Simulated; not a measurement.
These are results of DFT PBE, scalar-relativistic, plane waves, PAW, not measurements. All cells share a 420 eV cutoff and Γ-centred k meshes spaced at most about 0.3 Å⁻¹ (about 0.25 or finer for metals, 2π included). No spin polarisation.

Each guess is relaxed in cell and atoms at zero pressure, on a coarse mesh first where it starts far from rest and then on a converged one. The steps can't lower the symmetry of the start, but it can rise. Energies are static (0 K, no zero-point motion).

Two unrelaxed guesses for Hf2Ge3:

A.

```cif
data_structure
_symmetry_space_group_name_H-M 'Pm-3m'
_symmetry_Int_Tables_number 221
_cell_length_a 5.3842
_cell_length_b 5.3842
_cell_length_c 5.3842
_cell_angle_alpha 90.000
_cell_angle_beta 90.000
_cell_angle_gamma 90.000
_cell_volume 156.09
loop_
_atom_site_label
_atom_site_type_symbol
_atom_site_symmetry_multiplicity
_atom_site_Wyckoff_symbol
_atom_site_fract_x
_atom_site_fract_y
_atom_site_fract_z
_atom_site_occupancy
Hf1 Hf 1 b 0.50000 0.50000 0.50000 1
Hf2 Hf 1 a 0.00000 0.00000 0.00000 1
Ge1 Ge 3 c 0.00000 0.50000 0.50000 1
```

B.

```cif
data_structure
_symmetry_space_group_name_H-M 'P321'
_symmetry_Int_Tables_number 150
_cell_length_a 4.0295
_cell_length_b 4.0295
_cell_length_c 6.3065
_cell_angle_alpha 90.000
_cell_angle_beta 90.000
_cell_angle_gamma 120.000
_cell_volume 88.68
loop_
_atom_site_label
_atom_site_type_symbol
_atom_site_symmetry_multiplicity
_atom_site_Wyckoff_symbol
_atom_site_fract_x
_atom_site_fract_y
_atom_site_fract_z
_atom_site_occupancy
Hf1 Hf 2 d 0.33333 0.66667 0.25000 1
Ge1 Ge 3 e 0.25000 0.25000 0.00000 1
```

**Question.** Do they relax into the same structure? If not, which is lower?

**Answer.** No. B ends lower, by 0.86 eV/atom. A: Pm-3m at 31.2 Å³/atom → Pm-3m at 25.3 Å³/atom; B: P321 at 17.7 Å³/atom → P6/mmm at 25.5 Å³/atom. Counting Ge atoms around Hf (those within 1.25 times the shortest such distance or 1.15 times the sum of covalent radii, 1.27 where that leaves under three; the shortest distance is added where it exceeds 1.18 times the sum of covalent radii; a slash parts the counts of unlike sites), the end of A has Hf 6/12 from 3.6 Å and the end of B has Hf 6. End of A. Conventional cell: a = 5.023 Å. Around Hf on its first site lie 6 Ge at 2.51 Å; Hf on its second site has 12 Ge at 3.55 Å; around Ge lie 2 Hf at 2.51 Å, 4 Hf at 3.55 Å and 8 Ge at 3.55 Å. End of B. Conventional cell: a = 5.885 Å, c = 4.254 Å. Around Hf lie 6 Ge at 2.72 Å and 3 Hf at 3.40 Å; around Ge lie 4 Hf at 2.72 Å and 4 Ge at 2.94 Å.

Ends held by symmetry can be saddle points. Neither end is the lowest form computed: that has space group Pmmn (No. 59) and lies 0.36 eV/atom below the better end. These runs have no spin–orbit coupling, which can matter for Hf. Some structure types and database cells were kept out of the candidates from the start, so a known form may be missing.
